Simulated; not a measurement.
**CsSnBr3 (cubic perovskite type): Wannier runs under varied settings**

Which of these Wannier inputs for CsSnBr3 (cubic perovskite type) end well? Each is run as it stands.

Program: an electronic-structure code. Level of theory: plane waves, PAW; the settings change from run to run, as each input shows. These are calculated values, not measurements.

## (1) The starting structure

Symmetry: Pm-3m, No. 221, cubic system. The conventional cell has a = 5.841 Å, b = 5.841 Å, c = 5.841 Å, α = 90.00°, β = 90.00°, γ = 90.00°. Cs (site symmetry m-3m) has 12 Br at 4.13 Å as nearest neighbours. Around Sn (site symmetry m-3m) lie 6 Br at 2.92 Å. Around Br (site symmetry 4/mmm) lie 2 Sn at 2.92 Å and 4 Cs at 4.13 Å.

Coordinates:

```cif
data_structure
_symmetry_space_group_name_H-M 'P 1'
_symmetry_Int_Tables_number 1
_cell_length_a 5.8411
_cell_length_b 5.8411
_cell_length_c 5.8411
_cell_angle_alpha 90.000
_cell_angle_beta 90.000
_cell_angle_gamma 90.000
_cell_volume 199.29
loop_
_atom_site_label
_atom_site_type_symbol
_atom_site_fract_x
_atom_site_fract_y
_atom_site_fract_z
_atom_site_occupancy
Cs1 Cs 0.00000 0.00000 0.00000 1
Sn1 Sn 0.50000 0.50000 0.50000 1
Br1 Br 0.50000 0.50000 0.00000 1
Br2 Br 0.50000 0.00000 0.50000 1
Br3 Br 0.00000 0.50000 0.50000 1
```

The cell was relaxed beforehand with r2SCAN; those runs aren't shown. No run includes spin-orbit coupling, which matters for Cs, Sn.

## (2) Run 1

Input file input.yaml:

```yaml
crystal:
  lattice:
    - [5.8411486971, 0.0, 0.0]
    - [0.0, 5.8411486971, 0.0]
    - [0.0, 0.0, 5.8411486971]
  atoms:
    - { symbol: Cs, position: [0.0, 0.0, 0.0] }
    - { symbol: Sn, position: [0.5, 0.5, 0.5] }
    - { symbol: Br, position: [0.5, 0.5, 0.0] }
    - { symbol: Br, position: [0.5, 0.0, 0.5] }
    - { symbol: Br, position: [0.0, 0.5, 0.5] }
kpoints:
  mp_grid: { grid: [4, 4, 4] }
  band_path:
    path:
      - [[0.0, 0.0, 0.0], [5.550711439153e-51, 0.5, -4.401396660976e-69], [0.5, 0.5, 5.495294516664e-35], [0.0, 0.0, 0.0], [0.5, 0.5, 0.5], [5.550711439153e-51, 0.5, -4.401396660976e-69]]
      - [[0.5, 0.5, 0.5], [0.5, 0.5, 5.495294516664e-35]]
    npoints: 10
hamiltonian:
  xc: pbe
scf:
  occupations: { method: fixed }
  n_extra_bands: 11
output:
  forces: false
  stress: false
  eigenvalues: true
  wannier:
    kmesh: [4, 4, 4]
    projections:
      - { species: Sn, l: s, shell: 5 }
      - { species: Cs, l: s, shell: 6 }
      - { species: Br, l: p, shell: 4 }
    minimise: true
    write_hr: true
    conv_tol: 1.0e-08
    max_iter: 3000
    disentanglement: { window: [-5.47, 17.03], frozen_window: [-2.47, 5.83] }
```

Launch:

```console
dft run input.yaml --threads 4 --pin off --max-ram 5529MiB --backend cpu --events-out ev --progress --plain --runs-dir out
```

Standard output:

```text
Warning: RAYON_NUM_THREADS=4 ignored (pool sized by the plan → 4); use --threads N
scf.n_extra_bands = 11 over 22 filled bands (N_el = 44.0): the run solves 33 bands
Engine: dft, x86_64-unknown-linux-gnu
Pseudopotentials: kind: paw
Pseudopotential: Cs, paw, valence charge 9, recommended cutoff 420 eV (normal), Cs.paw
Pseudopotential: Sn, paw, valence charge 14, recommended cutoff 420 eV (normal), Sn.paw
Pseudopotential: Br, paw, valence charge 7, recommended cutoff 420 eV (normal), Br.paw
Functional definition: PBE
  parameter kappa = 0.804
  parameter beta = 0.06672455060314922
  exchange = pbe_x(kappa = kappa, mu = beta*pi^2/3)
  correlation = pbe_c(beta = beta)
Crystal: 5 atoms, lattice volume = 199.294 Å³
Basis set: ecut = 420 eV, 3887 PW (Γ)
Bands: 33, of which v1, the nominal top of the filled ones, is band 22 counted from 1 (21 counted from 0)
Symmetry: 48 space group operations
Space group: Pm-3m (ITA 221), of the structure as read, at distance tolerance 5.8e-5 Å
k-points: 10 of 64
Non-local potential: Cs, projectors of the file, l = 0: 3, l = 1: 2, l = 2: 2, l = 3: 2
Non-local potential: Sn, projectors of the file, l = 0: 2, l = 1: 2, l = 2: 2, l = 3: 2
Non-local potential: Br, projectors of the file, l = 0: 2, l = 1: 2, l = 2: 2
PAW form: soft (Blöchl's): semilocal exchange-correlation on the pseudo side does not see the compensation charge
PAW one-centre angular grid: Cs, 194 points (default); XC on 64 Gauss nodes
PAW one-centre angular grid: Sn, 590 points (default); XC on 64 Gauss nodes
PAW one-centre angular grid: Br, 110 points (default); XC on 64 Gauss nodes
Initial density: superposition of atomic densities (neutral atoms: chi_scale 0, normalization atom), corrected by the library's trained network
Initial wavefunctions: pseudopotential atomic-orbital guess
Functional: x = pbe(κ = 0.804, μ = 0.2195149727645171), c = pbe(β = 0.06672455060314922)
SCF iter   1: F=—  HF=-20050.678661 eV  |F-HF|=—  |Δ(HF+E_count)|=         —  Δρ=1.34e-3  dr2=8.49e-3  ethr=1.77e-3  ⟨swp⟩=5.1  Hψ=1358  notcnv=0  defer=70
preconditioner: auto → Resta (q_TF=auto, 2.121 Å⁻¹)  ε∞=3.0  [insulator: Δε(μ)=0.524 eV  Ē_g=9.417 eV  n_scr=26 (ndim 8)  ℏωp=13.4 eV  f_vac=0.047  ε∞_Penn≈3.0]
SCF iter   2: F=—  HF=-20050.677385 eV  |F-HF|=—  |Δ(HF+E_count)|=   1.28e-3  Δρ=6.58e-4  dr2=2.11e-3  ethr=1.93e-5  ⟨swp⟩=2.7  Hψ=589  notcnv=0  defer=89
SCF iter   3: F=—  HF=-20050.676856 eV  |F-HF|=—  |Δ(HF+E_count)|=   5.29e-4  Δρ=1.74e-4  dr2=1.72e-4  ethr=4.79e-6  ⟨swp⟩=3.2  Hψ=493  notcnv=0  defer=88
SCF iter   4: F=—  HF=-20050.676817 eV  |F-HF|=—  |Δ(HF+E_count)|=   3.89e-5  Δρ=6.51e-5  dr2=2.06e-5  ethr=3.91e-7  ⟨swp⟩=2.3  Hψ=482  notcnv=0  defer=87
SCF iter   5: F=—  HF=-20050.676820 eV  |F-HF|=—  |Δ(HF+E_count)|=   2.98e-6  Δρ=2.14e-5  dr2=1.80e-6  ethr=4.67e-8  ⟨swp⟩=2.2  Hψ=442  notcnv=0  defer=70
SCF iter   6: F=-20050.676821 eV  HF=-20050.676821 eV  |F-HF|=4.64e-8  |Δ(HF+E_count)|=   6.03e-7  Δρ=4.21e-6  dr2=3.95e-8  ethr=2.27e-10  ⟨swp⟩=12.0  Hψ=2191  notcnv=0
SCF 1 converged in 6 iterations: F = -20050.676821 eV  dr2 = 3.95e-8
NSCF: frozen V_eff on 62 k-points
NSCF: frozen V_eff on 13 k-points
the Wannier pass solved 13 of the 64 points of its mesh, and has the states at the others by symmetry: states obtained by the crystal's operations at points that were solved too leave a residual of 2.01e-13 eV (read by the count's bands and the next), within 4.17e-6 eV
NSCF: frozen V_eff on 13 k-points
the Wannier pass solved 13 of the 64 points of its mesh, and has the states at the others by symmetry: states obtained by the crystal's operations at points that were solved too leave a residual of 2.30e-13 eV (read by the count's bands and the next), within 4.17e-6 eV
NSCF: frozen V_eff on 13 k-points
the Wannier pass solved 13 of the 64 points of its mesh, and has the states at the others by symmetry: states obtained by the crystal's operations at points that were solved too leave a residual of 4.02e-13 eV (read by the count's bands and the next), within 4.17e-6 eV
SCF converged after 6 iterations
Free energy (F): -20050.676821 eV
Harris-Foulkes:  -20050.676821 eV  (|F-HF|=4.64e-8)
Internal energy: -20050.676821 eV  (E = F + TS)
E sigma→0 (E₀):  -20050.676821 eV
Fermi energy:    4.525384 eV
--- Per-component energies (eV) ---
  E_band       = -289.146835
  E_kinetic    = 726.586913
  E_local      = -2536.255380  (includes V_loc(G=0)·N_el)
  E_nonlocal   = 207.856835
  E_hartree    = 1124.669971
  E_xc         = -1351.459230
  E_vxc        = -533.885699  (∫ρ·V_xc dr)
  E_paw        = -15938.104438  (= ΣΔE_a)
  E_vpaw       = -402.791107  (= ΣTr[D̂ρ^β])
  E_aug_tail   = -0.000002  (compensation charges beyond the density's cutoff)
  E_ewald      = -2283.971490
  E_smearing   = -0.000000  (= −TS)
  E_closure    = 0.000000  (closes the sum)
  Σ components = -20050.676821   (vs F -20050.676821, Δ=0.00e0)
--- Band table (eV; the first three rows and the last of 10) ---
  k-point 0: bands = ["-17.7271", "-17.6923", "-17.6923", "-17.6661", "-17.6661", "-17.6661", "-11.0827", "-10.5607", "-10.5607", "-4.5279", "-4.5279", "-4.5279", "-1.7421", "-0.6926", "-0.6926", "-0.6926", "1.5338", "1.5338", "1.5338", "1.6644", "1.6644", "1.6644", "6.7772", "7.8200", "7.8200", "8.4676", "8.4676", "8.4676", "9.4372", "9.4372", "9.4372", "11.1660", "11.1660"]
  k-point 1: bands = ["-17.7265", "-17.6923", "-17.6894", "-17.6662", "-17.6662", "-17.6661", "-11.0252", "-10.6339", "-10.5597", "-4.5211", "-4.5211", "-4.5210", "-2.4675", "-0.6473", "-0.6473", "0.4133", "1.4543", "1.4543", "1.4654", "1.5985", "1.5985", "1.7692", "7.3469", "7.7462", "8.2070", "8.2722", "8.6886", "8.7644", "8.7644", "9.4861", "9.4861", "10.4730", "11.3867"]
  k-point 2: bands = ["-17.7259", "-17.6923", "-17.6865", "-17.6663", "-17.6663", "-17.6661", "-10.9297", "-10.7452", "-10.5587", "-4.5146", "-4.5143", "-4.5143", "-2.8370", "-0.5984", "-0.5984", "0.8619", "1.3592", "1.3592", "1.4003", "1.5481", "1.5481", "2.5406", "6.0093", "8.2106", "8.8451", "8.8601", "8.8714", "8.8714", "9.1427", "9.6870", "10.2272", "10.2272", "10.4535"]
  k-point 9: bands = ["-17.7241", "-17.6835", "-17.6835", "-17.6665", "-17.6665", "-17.6665", "-10.7417", "-10.7417", "-10.7417", "-4.5651", "-4.5651", "-4.5651", "-4.2508", "0.7745", "0.7745", "0.7745", "1.2402", "1.2402", "2.0303", "2.0303", "2.0303", "4.5254", "5.0278", "5.0278", "5.0278", "8.2627", "8.8735", "8.8735", "8.8735", "10.1341", "10.1341", "11.7833", "11.7833"]
WARN: one of the run's output files is refused, and neither it nor the files that depend on it are written in full: <dir> frozen window holds 12 > num_wann = 11 bands at ik = 42 (ik counts from 0, the k-points of the .win, .mmn and .eig files from 1)
Error: frozen window holds 12 > num_wann = 11 bands at ik = 42 (ik counts from 0, the k-points of the .win, .mmn and .eig files from 1)
```

It took 10 s on 4 threads of Intel Xeon at 2.60GHz (Ice Lake), shared host; peak memory 0.69 GiB.

What is wrong: It ended in an error. The frozen window holds more states than there are functions. Cure: project on all shells that make up the frozen bands, or narrow the frozen window.

## (3) Run 2

Changes to input.yaml since step 2:

```diff
@@ -19,3 +19,3 @@
 hamiltonian:
-  xc: pbe
+  xc: r2scan
 scf:
@@ -37,2 +37,6 @@
     max_iter: 3000
-    disentanglement: { window: [-5.47, 17.03], frozen_window: [-2.47, 5.83] }
+    disentanglement: { window: [-5.56, 17.12], frozen_window: [-2.56, 5.92] }
+  write_density: true
+  write_potential: true
+  elf: true
+  volumetric_format: npy
```

Launch:

```console
dft run input.yaml --threads 4 --pin off --max-ram 5529MiB --backend cpu --events-out ev --progress --plain --runs-dir out
```

Standard output:

```text
Warning: RAYON_NUM_THREADS=4 ignored (pool sized by the plan → 4); use --threads N
scf.n_extra_bands = 11 over 22 filled bands (N_el = 44.0): the run solves 33 bands
Engine: dft, x86_64-unknown-linux-gnu
Pseudopotentials: kind: paw
Pseudopotential: Cs, paw, valence charge 9, recommended cutoff 500 eV (meta_gga), Cs.paw
Pseudopotential: Sn, paw, valence charge 14, recommended cutoff 500 eV (meta_gga), Sn.paw
Pseudopotential: Br, paw, valence charge 7, recommended cutoff 500 eV (meta_gga), Br.paw
Functional definition: r2SCAN
  parameter k0 = 0.174
  parameter k1 = 0.065
  parameter a1 = 4.9479
  exchange = r2scan_x(k0 = k0, k1 = k1, a1 = a1)
  correlation = r2scan_c
Crystal: 5 atoms, lattice volume = 199.294 Å³
Basis set: ecut = 500 eV, 5041 PW (Γ), exchange–correlation on 180×180×180 points (64 copies of the dense FFT grid, shifted against one another)
Bands: 33, of which v1, the nominal top of the filled ones, is band 22 counted from 1 (21 counted from 0)
Symmetry: 48 space group operations
Space group: Pm-3m (ITA 221), of the structure as read, at distance tolerance 5.8e-5 Å
k-points: 10 of 64
Non-local potential: Cs, projectors of the file, l = 0: 3, l = 1: 2, l = 2: 2, l = 3: 2
Non-local potential: Sn, projectors of the file, l = 0: 2, l = 1: 2, l = 2: 2, l = 3: 2
Non-local potential: Br, projectors of the file, l = 0: 2, l = 1: 2, l = 2: 2
PAW form: soft (Blöchl's): semilocal exchange-correlation on the pseudo side does not see the compensation charge
PAW frozen core: Cs, regenerated for the run's functional (the file was generated under x = pbe(κ = 0.804, μ = 0.2195149727645171), c = pbe(β = 0.06672455060314922))
PAW frozen core: Sn, regenerated for the run's functional (the file was generated under x = pbe(κ = 0.804, μ = 0.2195149727645171), c = pbe(β = 0.06672455060314922))
PAW frozen core: Br, regenerated for the run's functional (the file was generated under x = pbe(κ = 0.804, μ = 0.2195149727645171), c = pbe(β = 0.06672455060314922))
PAW one-centre angular grid: Cs, 302 points (default); XC on 160 Gauss nodes
PAW one-centre angular grid: Sn, 590 points (default); XC on 249 of its mesh's 2787 points in the sphere
PAW one-centre angular grid: Br, 302 points (default); XC on 160 Gauss nodes
Initial density: superposition of atomic densities (neutral atoms: chi_scale 0, normalization atom), corrected by the library's trained network
Initial wavefunctions: pseudopotential atomic-orbital guess
Functional: x = r2scan, c = r2scan; τ floored in thin density (d = 2e-4 eV/Å³)
SCF iter   1: F=—  HF=-20109.858353 eV  |F-HF|=—  |Δ(HF+E_count)|=         —  Δρ=3.29e-3  dr2=3.76e-2  dr2_τ=7.49e-3  ethr=1.77e-3  ⟨swp⟩=5.0  Hψ=1378  notcnv=0  defer=70
preconditioner: auto → Resta (q_TF=auto, 2.121 Å⁻¹)  ε∞=2.8  [insulator: Δε(μ)=0.683 eV  Ē_g=10.088 eV  n_scr=26 (ndim 8)  ℏωp=13.4 eV  f_vac=0.052  ε∞_Penn≈2.8]
SCF iter   2: F=—  HF=-20109.876240 eV  |F-HF|=—  |Δ(HF+E_count)|=   1.79e-2  Δρ=1.58e-3  dr2=9.37e-3  dr2_τ=2.05e-4  ethr=8.53e-5  ⟨swp⟩=2.4  Hψ=658  notcnv=0  defer=88
SCF iter   3: F=—  HF=-20109.874722 eV  |F-HF|=—  |Δ(HF+E_count)|=   1.52e-3  Δρ=3.31e-4  dr2=2.38e-4  dr2_τ=1.05e-5  ethr=2.13e-5  ⟨swp⟩=3.6  Hψ=517  notcnv=0  defer=88
SCF iter   4: F=—  HF=-20109.874710 eV  |F-HF|=—  |Δ(HF+E_count)|=   1.16e-5  Δρ=8.91e-5  dr2=2.65e-5  dr2_τ=1.46e-6  ethr=5.42e-7  ⟨swp⟩=2.0  Hψ=536  notcnv=0  defer=88
SCF iter   5: F=—  HF=-20109.874682 eV  |F-HF|=—  |Δ(HF+E_count)|=   2.85e-5  Δρ=2.83e-5  dr2=2.67e-6  dr2_τ=5.72e-8  ethr=6.03e-8  ⟨swp⟩=2.1  Hψ=476  notcnv=0  defer=72
SCF iter   6: F=—  HF=-20109.874682 eV  |F-HF|=—  |Δ(HF+E_count)|=   8.48e-7  Δρ=6.32e-6  dr2=1.07e-7  dr2_τ=5.22e-9  ethr=6.07e-9  ⟨swp⟩=2.0  Hψ=501  notcnv=0  defer=76
SCF iter   7: F=-20109.874682 eV  HF=-20109.874682 eV  |F-HF|=1.12e-9  |Δ(HF+E_count)|=   4.99e-8  Δρ=1.90e-6  dr2=6.41e-9  dr2_τ=2.26e-10  ethr=2.27e-10  ⟨swp⟩=13.2  Hψ=2004  notcnv=0
SCF 1 converged in 7 iterations: F = -20109.874682 eV  dr2 = 6.41e-9
NSCF: frozen V_eff on 62 k-points
NSCF: frozen V_eff on 13 k-points
the Wannier pass solved 13 of the 64 points of its mesh, and has the states at the others by symmetry: states obtained by the crystal's operations at points that were solved too leave a residual of 3.08e-13 eV (read by the count's bands and the next), within 4.17e-6 eV
NSCF: frozen V_eff on 13 k-points
the Wannier pass solved 13 of the 64 points of its mesh, and has the states at the others by symmetry: states obtained by the crystal's operations at points that were solved too leave a residual of 3.60e-13 eV (read by the count's bands and the next), within 4.17e-6 eV
NSCF: frozen V_eff on 13 k-points
the Wannier pass solved 13 of the 64 points of its mesh, and has the states at the others by symmetry: states obtained by the crystal's operations at points that were solved too leave a residual of 5.89e-13 eV (read by the count's bands and the next), within 4.17e-6 eV
SCF converged after 7 iterations
Free energy (F): -20109.874682 eV
Harris-Foulkes:  -20109.874682 eV  (|F-HF|=1.12e-9)
Internal energy: -20109.874682 eV  (E = F + TS)
E sigma→0 (E₀):  -20109.874682 eV
Fermi energy:    4.438139 eV
--- Per-component energies (eV) ---
  E_band       = -315.771578
  E_kinetic    = 728.013883
  E_local      = -2535.664053  (includes V_loc(G=0)·N_el)
  E_nonlocal   = 205.256840
  E_hartree    = 1124.892033
  E_xc         = -1291.312333
  E_vxc        = -587.949887  (∫ρ·V_xc dr)
  E_paw        = -16057.400179  (= ΣΔE_a)
  E_vpaw       = -406.289706  (= ΣTr[D̂ρ^β])
  E_aug_tail   = -0.000001  (compensation charges beyond the density's cutoff)
  E_vtau       = 31.079896  (kinetic-family band-sum trace: ∫τ·v_τ [+ j·A + Jᵃ·Aᵃ] dr)
  E_ewald      = -2283.971490
  E_core_change = 0.310618  (= ΣΔE_core)
  E_smearing   = -0.000000  (= −TS)
  E_closure    = 0.000000  (closes the sum)
  Σ components = -20109.874682   (vs F -20109.874682, Δ=0.00e0)
--- Band table (eV; the first three rows and the last of 10) ---
  k-point 0: bands = ["-18.6347", "-18.6347", "-18.6077", "-18.6077", "-18.6077", "-18.5976", "-11.9183", "-11.3695", "-11.3695", "-5.0406", "-5.0406", "-5.0406", "-1.9155", "-1.1151", "-1.1151", "-1.1151", "1.1352", "1.1352", "1.1352", "1.2668", "1.2668", "1.2668", "7.0312", "7.9460", "7.9460", "8.6764", "8.6764", "8.6764", "9.6593", "9.6593", "9.6593", "11.4863", "11.4863"]
  k-point 1: bands = ["-18.6347", "-18.6314", "-18.6078", "-18.6078", "-18.6077", "-18.5969", "-11.8582", "-11.4474", "-11.3684", "-5.0337", "-5.0337", "-5.0326", "-2.7616", "-1.0682", "-1.0682", "0.0911", "1.0575", "1.0575", "1.0687", "1.2012", "1.2012", "1.4223", "7.5999", "7.8936", "8.3470", "8.4096", "8.9079", "8.9687", "8.9687", "9.7253", "9.7253", "10.7537", "11.7245"]
  k-point 2: bands = ["-18.6347", "-18.6281", "-18.6079", "-18.6079", "-18.6077", "-18.5963", "-11.7575", "-11.5661", "-11.3674", "-5.0267", "-5.0267", "-5.0251", "-3.1560", "-1.0175", "-1.0175", "0.4931", "0.9635", "0.9635", "1.0051", "1.1512", "1.1512", "2.2937", "6.0898", "8.4526", "9.0108", "9.0389", "9.0647", "9.0647", "9.3952", "9.9173", "10.5317", "10.5317", "10.8293"]
  k-point 9: bands = ["-18.6247", "-18.6247", "-18.6081", "-18.6081", "-18.6081", "-18.5943", "-11.5626", "-11.5626", "-11.5626", "-5.0782", "-5.0782", "-5.0782", "-4.6783", "0.3683", "0.3683", "0.3683", "0.8296", "0.8296", "1.6422", "1.6422", "1.6422", "4.4381", "5.1188", "5.1188", "5.1188", "8.5924", "9.1098", "9.1098", "9.1098", "10.4225", "10.4225", "12.0531", "12.0531"]
WARN: one of the run's output files is refused, and neither it nor the files that depend on it are written in full: <dir> frozen window holds 12 > num_wann = 11 bands at ik = 42 (ik counts from 0, the k-points of the .win, .mmn and .eig files from 1)
Error: frozen window holds 12 > num_wann = 11 bands at ik = 42 (ik counts from 0, the k-points of the .win, .mmn and .eig files from 1)
```

Run time: 17 s. Hardware: 4 threads of Intel Xeon at 2.60GHz (Ice Lake), shared host; peak memory 1.1 GiB.

Diagnosis: It ended in an error. The frozen window holds more states than there are functions. Fix: project on all shells that make up the frozen bands, or narrow the frozen window.

## (4) Run 3

Changes to input.yaml since step 3:

```diff
@@ -19,6 +19,6 @@
 hamiltonian:
-  xc: r2scan
+  xc: pbe
 scf:
   occupations: { method: fixed }
-  n_extra_bands: 11
+  n_extra_bands: 7
 output:
@@ -29,6 +29,3 @@
     kmesh: [4, 4, 4]
-    projections:
-      - { species: Sn, l: s, shell: 5 }
-      - { species: Cs, l: s, shell: 6 }
-      - { species: Br, l: p, shell: 4 }
+    projections: [{ species: Cs, l: f }]
     minimise: true
@@ -36,7 +33,3 @@
     conv_tol: 1.0e-08
-    max_iter: 3000
-    disentanglement: { window: [-5.56, 17.12], frozen_window: [-2.56, 5.92] }
-  write_density: true
-  write_potential: true
-  elf: true
-  volumetric_format: npy
+    max_iter: 1000
+    disentanglement: { window: [-5.47, 17.03], frozen_window: [-2.47, 5.83] }
```

Launch:

```console
dft run input.yaml --threads 4 --pin off --max-ram 5529MiB --backend cpu --events-out ev --progress --plain --runs-dir out
```

Standard output:

```text
Error: inconsistent input (output.wannier.projections): the file of Cs doesn't list 4f, and it can't be added: PBE doesn't bind the shell 4f of the free atom, whose level lies at +0.78 eV. Type an atom or ion with it (hamiltonian.pseudopotentials.projection_atoms), take another file or name another shell
```

It took 0.1 s on 4 threads of Intel Xeon at 2.60GHz (Ice Lake), shared host; peak memory 0.11 GiB.

Diagnosis: The program refused the input. F orbitals are asked of an element that binds none here. Cure: project on valence shells.

(Continued in part 2 of 2.)
